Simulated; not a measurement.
Level of theory: DFT PBE, scalar-relativistic, plane waves, PAW, and for the lanthanide a 4f-in-core norm-conserving potential. All cells share a 690 eV cutoff and Γ-centred k meshes spaced at most about 0.3 Å⁻¹ (2π included). No spin polarisation.

These are static total energies at zero pressure.

Compare these two cells of TmInF4, each relaxed at this level.

1.

```
CELL_PARAMETERS angstrom
1.97772 1.14184 7.47667
-1.97772 1.14184 7.47667
0.00000 -2.28368 7.47667
ATOMIC_POSITIONS crystal
Tm 0.50000 0.50000 0.50000
In 0.00000 0.00000 0.00000
F 0.59494 0.59494 0.59494
F 0.40505 0.40505 0.40505
F 0.85240 0.85240 0.85240
F 0.14760 0.14760 0.14760
```

2.

```
CELL_PARAMETERS angstrom
3.80169 0.00000 0.00000
0.00000 3.80169 0.00000
0.00000 0.00000 6.66593
ATOMIC_POSITIONS crystal
Tm 0.50000 0.50000 0.00000
In 0.00000 0.00000 0.50000
F 0.00000 0.50000 0.18672
F 0.50000 0.00000 0.81328
F 0.50000 0.00000 0.18672
F 0.00000 0.50000 0.81328
```

Task: Which is lower in energy, and by how much?

Result: Cell 1 is lower, by 16 meV/atom. Cell 1 has Tm and In ordered on fluorite sites, space group R-3m (No. 166), 16.9 Å³/atom and a gap of 2.92 eV on its mesh; cell 2 has space group P4/mmm (No. 123), 16.1 Å³/atom and a gap of 1.94 eV. Counting F atoms around In and Tm (those within 1.25 times the shortest such distance or 1.15 times the sum of covalent radii, 1.27 where that leaves under three; a plus sign parts nearer from farther groups; the shortest distance is added where it exceeds 1.18 times the sum of covalent radii), cell 1 has Tm 2+6, In 6+2 from 2.8 Å and cell 2 has Tm 8, In 8 from 2.8 Å. The lower one is the more open, so pressure narrows the difference. In cell 1, Tm has 2 F at 2.13 Å and 6 F at 2.32 Å; around In lie 6 F at 2.79 Å and 2 F at 3.31 Å (long against the sum of covalent radii); around F on its first site lie 1 Tm at 2.13 Å and 3 In at 2.79 Å; 1 more site not described. In cell 2, around Tm lie 8 F at 2.27 Å; In is surrounded by 8 F at 2.82 Å (long against the sum of covalent radii); around F lie 2 Tm at 2.27 Å, 1 F at 2.49 Å, 4 F at 2.69 Å and 2 In at 2.82 Å. Both come from invented guesses. The lowest form computed isn't among them: it has space group C2 (No. 5), 22.4 Å³/atom and lies 33 meV/atom below the best shown.

Kohn–Sham gaps at this level usually fall short of measured ones. Cells relaxed within their symmetry can be saddle points. Some candidate types were left out of the draw beforehand, so a known form may be missing.

The lanthanide is trivalent by construction, without f bands, f moments or other valences.
